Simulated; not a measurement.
The calculation used DFT PBE, scalar-relativistic, plane waves, PAW. Settings: cutoff 420 eV, Γ-centred meshes spaced at most about 0.3 Å⁻¹, and about 0.25 Å⁻¹ or finer for metals (2π included), Gaussian smearing. No spin polarisation.

Temperature and zero-point effects are left out.

Compare these two cells of Sn2PbO2, each relaxed at this level.

A.

```
CELL_PARAMETERS angstrom
1.61754 -9.27511 0.00000
1.61754 9.27511 0.00000
0.00000 0.00000 3.37392
ATOMIC_POSITIONS crystal
Sn 0.16972 0.83028 0.00000
Sn 0.83028 0.16972 0.00000
Pb 0.00000 0.00000 0.00000
O 0.33879 0.66121 0.50000
O 0.66121 0.33879 0.50000
```

B.

```
CELL_PARAMETERS angstrom
3.74616 0.00000 0.00000
-1.87308 3.24427 0.00000
0.00000 0.00000 9.45635
ATOMIC_POSITIONS crystal
Sn 0.00000 0.00000 0.64434
Sn 0.66667 0.33333 0.33306
Pb 0.00000 0.00000 0.97255
O 0.00000 0.00000 0.41146
O 0.66667 0.33333 0.57620
```

**Question.** Which would you expect to be lower, and how large is the difference?

**Answer.** B is lower, by 274 meV/atom. A has space group Cmmm (No. 65), 20.2 Å³/atom and no gap on its mesh; B has space group P3m1 (No. 156), 23.0 Å³/atom and no gap. Counting O atoms around Pb and Sn (those within 1.25 times the shortest such distance or 1.15 times the sum of covalent radii, 1.27 where that leaves under three; the shortest distance is added where it exceeds 1.18 times the sum of covalent radii), A has Sn 4, Pb 8 from 3.8 Å and B has Sn 4, Pb 4 from 4.2 Å. Both come from invented guesses.

No dispersion correction is applied, so the spacing and binding between layers, chains or molecules are poorly described (P3m1), and this can change margins and order among such cells. Spin–orbit coupling, which can matter for Pb, is left out. Cells relaxed within their symmetry can be saddle points.
